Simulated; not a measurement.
Level of theory: DFT PBE, scalar-relativistic, plane waves, PAW. Settings: cutoff 420 eV, Γ-centred meshes spaced at most about 0.3 Å⁻¹, and about 0.25 Å⁻¹ or finer for metals (2π included), Gaussian smearing. No spin polarisation.

These are static total energies at zero pressure.

Two forms of LaF were relaxed alike.

1. Space group Fm-3m (No. 225), cubic, a = 5.328 Å. Around La lie 6 F at 2.66 Å; around F lie 6 La at 2.66 Å.

2. Space group P6_3/mmc (No. 194), hexagonal, a = 4.035 Å, c = 5.740 Å. La is surrounded by 6 F at 2.74 Å; F is surrounded by 6 La at 2.74 Å and 2 F at 2.87 Å.

Task: Which is lower in energy, and by how much?

Result: Cell 2 is lower, by 12 meV/atom. Cell 1 has the rock salt type, space group Fm-3m (No. 225), 18.9 Å³/atom and no gap on its mesh; cell 2 has the anti-nickel arsenide type, space group P6_3/mmc (No. 194), 20.2 Å³/atom and no gap. The lower one is the more open, so pressure narrows the difference. Both come from invented guesses. Shaken at random and relaxed again, cell 2 came back.

The k mesh leaves some 4 meV/atom of noise in the energy of each metallic cell. Cells without such a test can be saddle points.
